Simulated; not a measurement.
# ¹⁷O NMR of the central transition in LiBeBO3

Cell: a diffraction structure from the COD whose atoms were relaxed with PBE, the cell held.

```cif
data_structure
_symmetry_space_group_name_H-M 'P 1'
_symmetry_Int_Tables_number 1
_cell_length_a 4.6260
_cell_length_b 4.6860
_cell_length_c 5.8940
_cell_angle_alpha 68.220
_cell_angle_beta 72.010
_cell_angle_gamma 61.020
_cell_volume 102.47
loop_
_atom_site_label
_atom_site_type_symbol
_atom_site_fract_x
_atom_site_fract_y
_atom_site_fract_z
_atom_site_occupancy
Li1 Li 0.74440 0.13036 0.16289 1
Li2 Li 0.25560 0.86964 0.83711 1
Be3 Be 0.35789 0.72722 0.34353 1
Be4 Be 0.64211 0.27278 0.65647 1
B5 B 0.07140 0.40267 0.26900 1
B6 B 0.92860 0.59733 0.73100 1
O7 O 0.12519 0.69040 0.20699 1
O8 O 0.87481 0.30960 0.79301 1
O9 O 0.33227 0.09851 0.25965 1
O10 O 0.66773 0.90149 0.74035 1
O11 O 0.25632 0.57777 0.65962 1
O12 O 0.74368 0.42223 0.34038 1
```

Atoms are numbered from 1 in the order listed; like atoms form one site, named after its first atom.

All values are calculated (DFT, r2SCAN, plane waves and PAW, scalar-relativistic, 500 eV cutoff, Γ-centred 6×6×4 k-points, Fermi–Dirac smearing 0.02 eV), not measured.

¹⁷O has I = 5/2 and Q = -25.58 mb (Pyykkö 2018); at 35.2 T its Larmor frequency is ν₀ = 203.3 MHz. Only the quadrupole interaction is simulated: positions count from each site's isotropic chemical shift, and J coupling is left out, as are shift anisotropy and dipolar coupling, which fast spinning averages.

(1) Give C_Q, η, the quadrupolar product P_Q = |C_Q|(1 + η²/3)^½, the second-order isotropic shift and the breadth of the pattern (fast magic-angle spinning) for each O site.

## Answers

(1) 

```json
{"site": "O7", "first shell": "1 B at 1.38 Å, 1 Be at 1.63 Å, angle 124°; also 3 Li at 1.95–2.81 Å", "C_Q (MHz)": "4.15", "η": "0.92", "P_Q (MHz)": "4.69", "δ_QIS (ppm)": "-3.20", "breadth (kHz)": "1.45"}
{"site": "O9", "first shell": "1 B at 1.36 Å, 1 Be at 1.58 Å, angle 133°; also 4 Li at 1.88–3.22 Å", "C_Q (MHz)": "-3.95", "η": "0.80", "P_Q (MHz)": "4.35", "δ_QIS (ppm)": "-2.75", "breadth (kHz)": "1.27"}
{"site": "O11", "first shell": "1 B at 1.41 Å, 2 Be at 1.66–1.73 Å; also 2 Li at 2.01–3.09 Å", "C_Q (MHz)": "4.14", "η": "0.99", "P_Q (MHz)": "4.76", "δ_QIS (ppm)": "-3.29", "breadth (kHz)": "1.47"}
```

δ_QIS = −(ν_Q²/30ν₀²)[I(I+1) − 3/4](1 + η²/3) × 10⁶ ppm with ν_Q = 3|C_Q|/[2I(2I−1)]; it falls as 1/B₀² in ppm, and the breadth as 1/B₀ in kHz.

The largest force is 0.3 eV/Å, so the atoms aren't at the calculated equilibrium and relaxing them would move these values.

Hardware: 1 thread of Intel Xeon Platinum 8259CL CPU @ 2.50GHz (Skylake/Cascade Lake) (x86_64; 16 cores open to the job, memory cap 2.5 GiB, no GPU), a shared host with a load of 0.2 a core. Wall time 44 s, CPU time 44 s, peak memory 0.81 GiB.
